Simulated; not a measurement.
**LaS (CsCl-type structure)**

Computed with an electronic-structure code (plane waves, PAW, 420 eV cutoff): PBE, scalar-relativistic, no spin polarisation, 10×10×10 k-mesh, Gaussian smearing of 0.05 eV. The datasets are the program's generated set soft_2.

```cif
data_structure
_symmetry_space_group_name_H-M 'Pm-3m'
_symmetry_Int_Tables_number 221
_cell_length_a 3.5779
_cell_length_b 3.5779
_cell_length_c 3.5779
_cell_angle_alpha 90.000
_cell_angle_beta 90.000
_cell_angle_gamma 90.000
_cell_volume 45.80
loop_
_atom_site_label
_atom_site_type_symbol
_atom_site_symmetry_multiplicity
_atom_site_Wyckoff_symbol
_atom_site_fract_x
_atom_site_fract_y
_atom_site_fract_z
_atom_site_occupancy
La1 La 1 a 0.00000 0.00000 0.00000 1
S1 S 1 b 0.50000 0.50000 0.50000 1
```

The start was a prototype's sites filled with these elements. The Crystallography Open Database lists the compound in space group Fm-3m (rock salt), so this is a trial structure.

The cell above was scaled in volume, its shape and atoms being fixed by the lattice's symmetry. Energies are counted from the cell above.

Cell and atoms are those of this level's equilibrium.

```json
{"V (Å³/atom)": "21.641", "ΔE (meV/atom)": "18.36", "P from the stress (GPa)": "4.94"}
{"V (Å³/atom)": "21.985", "ΔE (meV/atom)": "9.45", "P from the stress (GPa)": "3.45"}
{"V (Å³/atom)": "22.443", "ΔE (meV/atom)": "2.28", "P from the stress (GPa)": "1.64"}
{"V (Å³/atom)": "22.901", "ΔE (meV/atom)": "0.00", "P from the stress (GPa)": "0.00"}
{"V (Å³/atom)": "23.359", "ΔE (meV/atom)": "2.14", "P from the stress (GPa)": "-1.47"}
{"V (Å³/atom)": "23.817", "ΔE (meV/atom)": "8.28", "P from the stress (GPa)": "-2.80"}
{"V (Å³/atom)": "24.504", "ΔE (meV/atom)": "24.12", "P from the stress (GPa)": "-4.55"}
{"V (Å³/atom)": "25.191", "ΔE (meV/atom)": "46.92", "P from the stress (GPa)": "-6.05"}
```

Problem. Do the energies and the pressures agree? Compare −ΔE/ΔV between neighbouring points (1 meV/Å³ = 0.1602 GPa) with the mean of their pressures.

Solution. 
```tsv
interval (Å³/atom)	−ΔE/ΔV (GPa)	mean P (GPa)
21.64 to 21.98	4.2	4.2
21.98 to 22.44	2.5	2.5
22.44 to 22.90	0.8	0.8
22.90 to 23.36	-0.7	-0.7
23.36 to 23.82	-2.1	-2.1
23.82 to 24.50	-3.7	-3.7
24.50 to 25.19	-5.3	-5.3
```
They differ by 0.04 GPa at most.

Problem. What do the two routes give for V0, B0 and B0′?

Solution. A third-order Birch–Murnaghan fit of the energies: V0 = 22.90 Å³/atom, B0 = 77 GPa, B0′ = 4.1. A polynomial of P in ln V, with B = −dP/d ln V at P = 0: V0 = 22.90 Å³/atom, B0 = 78 GPa, B0′ = 4.2.

B0·V0 = 77.2 GPa × 22.90 Å³ = 11.04 eV/atom sets the scale: near the minimum ΔE ≈ ½ B0 V0 x², with x = V/V0 − 1, and a pressure of 0.8 GPa squeezes the volume by about 1 %. At the ends of the curve: x = −5.5 % predicts 16.7 meV/atom and the run gives 18.4; x = +10.0 % predicts 55.2 meV/atom and the run gives 46.9. Compression costs more and expansion less than the parabola says, since the crystal stiffens as it shrinks; B0′ measures that.

Scalar-relativistic only: spin–orbit splittings of the heavy atoms' levels are missing. The cell is a metal with an odd number of electrons, and spin polarisation wasn't tried.

Timing: 8 of the runs behind this (PBE single point; inputs of 2 atoms) took 1.1 to 7.1 s of wall time each (median 1.4 s), on 2 threads of Arm Neoverse V1. Launch command: `dft run input.yaml --threads 2 --pin off --max-ram 2662MiB --backend cpu --events-out ev --progress --plain --runs-dir out`. The hosts were shared, so the times are rough. The program was a development build.
